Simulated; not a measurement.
Ca2CuBr2O single point

Input file of the program:

```yaml
crystal:
  lattice:
    - [-0.001488, 3.82306, 0.012459]
    - [3.833226, -0.001488, 0.008476]
    - [1.896987, 1.883031, -8.582054]
  atoms:
    - { symbol: Cu, position: [0.995138, 0.009659, 0.997649] }
    - { symbol: O, position: [0.001134, 0.47876, 0.982275] }
    - { symbol: Ca, position: [0.394577, 0.418294, 0.184488] }
    - { symbol: Ca, position: [0.589789, 0.579193, 0.81601] }
    - { symbol: Br, position: [0.143949, 0.180589, 0.665938] }
    - { symbol: Br, position: [0.819849, 0.842421, 0.338155] }
kpoints:
  mp_grid: { grid: [5, 5, 2], shift: [0.0, 0.0, 0.0] }
magnetization:
  spin_polarized: false
scf:
  occupations: { method: fermi_dirac }
  lower_state_search: "off"
  max_iter: 200
hamiltonian:
  pseudopotentials: { kind: paw }
  xc: { exchange: rpbe, correlation: pbe }
total_charge: 1
basis:
  ecutwfc: 420
  fft_grid_basis: typed
output:
  forces: true
  stress: true
  eigenvalues: true
  bader: true
  populations: true
  elf: true
  write_potential: true
  volumetric_format: npy
  dos:
    e_range: [-12, 8]
    de: 0.05
    projected: { site_lists: { Br: [Br], Ca: [Ca], Cu: [Cu], O: [O] } }
checkpoint:
  read: saved_state
```

The run starts from an earlier solution of this cell. 

Excerpt of what it printed:

```
Pseudopotentials: kind: paw
Pseudopotential: Cu, paw, valence charge 19, recommended cutoff 420 eV (normal), Cu.paw
Pseudopotential: O, paw, valence charge 6, recommended cutoff 420 eV (normal), O.paw
Pseudopotential: Ca, paw, valence charge 10, recommended cutoff 420 eV (normal), Ca.paw
Pseudopotential: Br, paw, valence charge 7, recommended cutoff 420 eV (normal), Br.paw
Functional definition: unnamed
  exchange = rpbe_x
  correlation = pbe_c
Crystal: 6 atoms, lattice volume = 125.918 Å³
Basis set: ecut = 420 eV, 2453 PW (Γ), exchange–correlation on 54×54×128 points (8 copies of the dense FFT grid, shifted against one another)
Bands: 35, of which v1, the nominal top of the filled ones, is band 29 counted from 1 (28 counted from 0)
Symmetry: 1 space group operations
Space group: P1 (ITA 1), of the structure as read, at distance tolerance 5.0e-5 Å
k-points: 26 of 50 (time reversal used)
Initial density: read from a saved state, or passed on in memory by an earlier SCF of this step, an earlier step, the calling program or the single point that the run made first
Functional: x = rpbe, c = pbe(β = 0.0667)
Free energy (F): -16435.7531 eV
Harris-Foulkes:  -16435.7531 eV  (|F-HF|=1.44e-9)
Internal energy: -16435.7498 eV  (E = F + TS)
E sigma→0 (E₀):  -16435.7515 eV
Entropy (-TS):   -0.0033 eV (-0.552 meV/atom)
Fermi energy:    7.3676 eV
--- Per-component energies (eV) ---
  E_band       = -815.4049
  E_kinetic    = 1288.8999
  E_local      = -10557.5749  (includes V_loc(G=0)·N_el)
  E_nonlocal   = 704.2709
  E_hartree    = 4571.2174
  E_xc         = -962.4257
  E_vxc        = -749.8211  (∫ρ·V_xc dr)
  E_paw        = -8059.6003  (= ΣΔE_a)
  E_vpaw       = -643.6213  (= ΣTr[D̂ρ^β])
  E_aug_tail   = 0.0027  (compensation charges beyond the density's cutoff)
  E_ewald      = -3420.2552
  E_core_change = -0.2846  (= ΣΔE_core)
  E_smearing   = -0.0033  (= −TS)
  E_deformation_potential = 14.1788  (in the stress; not in F)
--- Forces (eV/Å), atoms counted from 1 ---
  atom   1  Cu    -2.3846    -0.0119    -0.1129
  atom   2  O      2.5972     0.0748    -0.7217
  atom   3  Ca    -0.0717     0.0218    -1.5446
  atom   4  Ca     0.2606    -0.1920     1.9719
  atom   5  Br    -0.3453     0.1217     0.0617
  atom   6  Br    -0.0561    -0.0143     0.3456
--- Stress (GPa, compression-positive) ---
       11.9681      -0.1030       0.0560
       -0.1030       3.4301      -0.0685
        0.0560      -0.0685      10.0423
  P = ⅓ Tr σ = 8.4802 GPa (84.802 kbar)
--- Löwdin populations: 6 sites ---
  site symbol       q [e]
     0     Cu     18.4523
     1      O      7.1325
     2     Ca      8.3943
     3     Ca      8.3819
     4     Br      7.5048
     5     Br      7.4959
  spilling = 0.0110 (of n_electrons = 58.0000)
--- Bader charges: 6 sites ---
  site symbol  charge [e]  shift [e]
     0     Cu      0.4456     0.0043
     1      O     -1.2654     0.0041
     2     Ca      1.5611     0.0001
     3     Ca      1.5528     0.0002
     4     Br     -0.6441     0.0000
     5     Br     -0.6501     0.0001
```

Total energies depend on the potentials used, so only differences within one code and one set of settings carry meaning.

Origin: a cell with a point defect, so it need not be a known compound. Caveats: atoms or cell far from equilibrium; charged cell with a uniform background; forces of this functional can be a tenth off on these datasets.

The run behind this (6 atoms in its input) took 64 s of wall time on one thread (processor not recorded). The program was a development build.
